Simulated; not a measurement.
Theory: DFT PBE, scalar-relativistic, plane waves, PAW. All cells share a 420 eV cutoff and Γ-centred k meshes spaced at most about 0.3 Å⁻¹ (about 0.25 or finer for metals, 2π included). No spin polarisation.

These are static total energies at zero pressure.

**Question.** Order these relaxed structures of Sb2Te4O by energy, lowest first, with the energy over the lowest of them.
A.

```xyz
7
Lattice="2.1118 1.2192 12.2793 -2.1118 1.2192 12.2793 0.0000 -2.4385 12.2793" Properties=species:S:1:pos:R:3 pbc="T T T"
Sb    0.0000    0.0000   11.1681
Sb    0.0000    0.0000   25.6697
Te    0.0000    0.0000   21.5821
Te    0.0000    0.0000   15.2557
Te    0.0000    0.0000    5.1928
Te    0.0000    0.0000   31.6450
O     0.0000    0.0000    0.0000
```

B.

```xyz
7
Lattice="3.2902 -3.2115 0.0000 3.2902 3.2115 0.0000 -3.0394 0.0000 9.1145" Properties=species:S:1:pos:R:3 pbc="T T T"
Sb    0.7417    0.0000    6.4745
Sb    2.7993    0.0000    2.6400
Te    1.6451    1.6058    0.0000
Te   -0.0047    0.0000    3.4500
Te    1.6451   -1.6058    0.0000
Te    3.5457    0.0000    5.6645
O     0.0000    0.0000    0.0000
```

C.

```xyz
7
Lattice="5.6778 0.0000 0.0000 -2.8389 4.9171 0.0000 0.0000 0.0000 7.3216" Properties=species:S:1:pos:R:3 pbc="T T T"
Sb    0.0000    0.0000    5.3852
Sb    0.0000    0.0000    1.9364
Te    0.0000    3.2781    1.8214
Te    0.0000    3.2781    5.5002
Te    2.8389    1.6390    5.5002
Te    2.8389    1.6390    1.8214
O     0.0000    0.0000    0.0000
```

**Answer.** A (0 meV/atom), B (21 meV/atom), C (32 meV/atom). Forms: A R-3m; B C2/m; C P6/mmm. Counting Sb or Te atoms around O (for each partner element, those within 1.25 times its shortest distance or 1.15 times the sum of covalent radii, where it is the nearest in units of that sum or under 1.3; the shortest distance is added where it is long for a bond): A has O 6 from 2.7 Å; B has O 4; C has O 2. All come from invented guesses. The lowest form computed isn't among them: it has space group C2/m (No. 12), 37.3 Å³/atom and lies 142 meV/atom below the best shown.

For metals, differences of a few meV/atom aren't resolved. Spin–orbit coupling, which can matter for Sb and Te, is left out. Cells relaxed within their symmetry can be saddle points. Some structure types and database cells were kept out of the candidates from the start, so a known form may be missing.
